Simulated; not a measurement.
A generator proposed this cell of Y₂AlN₃.

```yaml
crystal:
  lattice:
    - [3.53836, 0.00000, 0.00000]
    - [-1.76918, 3.06431, 0.00000]
    - [0.00000, 0.00000, 8.66718]
  atoms:
    - { symbol: Y, position: [0.00000, 0.00000, 0.00000] }
    - { symbol: Y, position: [0.33333, 0.66667, 0.66667] }
    - { symbol: Al, position: [0.66667, 0.33333, 0.33333] }
    - { symbol: N, position: [0.66667, 0.33333, 0.08333] }
    - { symbol: N, position: [0.33333, 0.66667, 0.41667] }
    - { symbol: N, position: [0.00000, 0.00000, 0.75000] }
```

All numbers below come from DFT PBE, scalar-relativistic, plane waves, PAW. Plane waves to 420 eV, a k mesh through Γ of 6×6×2 on the computed 6-atom cell and Gaussian smearing (0.10 eV); no spin polarisation.

Formation energies are uncorrected and refer to the elements' standard structures at the same level (N₂ as a molecule).

Question: How far from equilibrium is it?

Answer: The pressure is 5.2 GPa (the mean over three directions, positive in compression), the largest force is 2.89 eV/Å, and the energy is −1.06 eV/atom against the elements. The shortest distance is 2.17 Å.

Question: Is it a good guess?

Answer: A fair one: relaxing gains about 0.14 eV/atom in 11 ionic steps and ends at −1.198 eV/atom on the finer mesh. The symmetry stays P3m1 (No. 156). The volume per atom grows by 1.0 %, from 15.7 to 15.8 Å³. The shortest distance goes from 2.17 Å (Al–N and Y–N) to 1.88 Å (Al–N). Conventional cell: a = 3.532 Å, c = 8.786 Å. Y on its first site is surrounded by 4 N at 2.21–2.29 Å and 3 Al at 3.41 Å; Al has 1 N at 1.88 Å, 3 N at 2.12 Å, 6 Y at 3.41–3.54 Å and 6 Al at 3.53 Å; N on its first site has 1 Al at 1.88 Å and 3 Y at 2.21 Å; 3 more sites not described.

The last run used a 12×12×4 mesh (in the run's order of axes) for its 6-atom cell and Gaussian smearing of 0.02 eV. The relaxation can't lower the symmetry of the start, and the grade says only how near the guess is to its own end. Symmetry constrained the relaxation, so the result can be a saddle point. Another cell of Y2AlN3 relaxed alike, in P-3m1, lies 135 meV/atom lower, so this cell isn't the stable form at this level.

Wall times with 6 atoms in the input, where recorded: PBE single point, 5.6 s; PBE cell relaxation (3 runs), 46 s to 2.2 min each. They ran on one thread of Intel Xeon at 2.5 GHz (Skylake/Cascade Lake). Launch command: `dft run input.yaml --threads 1 --pin off --max-ram 2560MiB --backend cpu --events-out ev --progress --plain --runs-dir out`. Each time covers all that its run computed. The hosts were shared, and the program was a development build.
